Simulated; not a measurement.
SnBr: rattling a relaxed structure

It was reached by relaxing an invented guess, and it needn't be the stable form of this composition.

All numbers below come from DFT PBE, scalar-relativistic, plane waves, PAW. Plane waves to 420 eV, a k mesh through Γ of 18×18×12 on the computed 2-atom cell and Gaussian smearing (0.10 eV); no spin polarisation.

The cell below (2 atoms, space group P-6m2 (No. 187)) is relaxed within its symmetry.

```xyz
2
Lattice="3.6540 0.0000 0.0000 -1.8270 3.1644 0.0000 0.0000 0.0000 4.8947" Properties=species:S:1:pos:R:3 pbc="T T T"
Sn    1.8270    1.0548    0.0000
Br    0.0000    0.0000    2.4473
```

For the test a repeat of it with 4 atoms (edges 3.65, 3.65, 9.79 Å) was strained at random (σ = 1.5 % a component), the atoms were moved at random (σ = 0.05 Å), and all was relaxed again on a coarse 6×6×2 mesh (in the run’s order of axes) with 0.20 eV smearing, with no symmetry imposed.

An odd number of electrons in the primitive cell allows no gap without spin; a larger cell or a magnetic state could open one.

**Question.** Is the structure stable against such a distortion?

**Answer.** It doesn't return. The energy falls by 11 meV/atom on that mesh, the volume changes by 2.8 %, and the end has space group Ama2 (No. 40) at a loose tolerance. Relaxed again on a 6×14×14 mesh with 0.10 eV smearing, the new structure lies 17 meV/atom below the first (mesh in the axes of the run's cell; the cell below is made exact in the group named). Space group Ama2 (No. 40), orthorhombic, a = 9.888 Å, b = 3.516 Å, c = 6.803 Å. Sn is surrounded by 2 Br at 2.92 Å, 4 Br at 3.51–3.59 Å and 2 Sn at 3.52 Å; Br has 2 Sn at 2.92 Å.

```cif
data_structure
_symmetry_space_group_name_H-M 'Ama2'
_symmetry_Int_Tables_number 40
_cell_length_a 9.8880
_cell_length_b 3.5155
_cell_length_c 6.8031
_cell_angle_alpha 90.000
_cell_angle_beta 90.000
_cell_angle_gamma 90.000
_cell_volume 236.48
loop_
_atom_site_label
_atom_site_type_symbol
_atom_site_symmetry_multiplicity
_atom_site_Wyckoff_symbol
_atom_site_fract_x
_atom_site_fract_y
_atom_site_fract_z
_atom_site_occupancy
Sn1 Sn 4 b 0.75000 0.52211 0.21995 1
Br1 Br 4 a 0.50000 0.50000 0.44905 1
```

Wall-clock times, where recorded: PBE single point (4 atoms), 3.5 s; PBE cell relaxation (3 runs, 2 to 4 atoms), 94 s to 5.8 min each. They ran on one thread of Arm Neoverse V2. Launch command: `dft run input.yaml --threads 1 --pin off --max-ram 2560MiB --backend cpu --events-out ev --progress --plain --runs-dir out`. The times give a sense of scale, and aren't a controlled comparison. The hosts were shared with other jobs. The program was a development build.
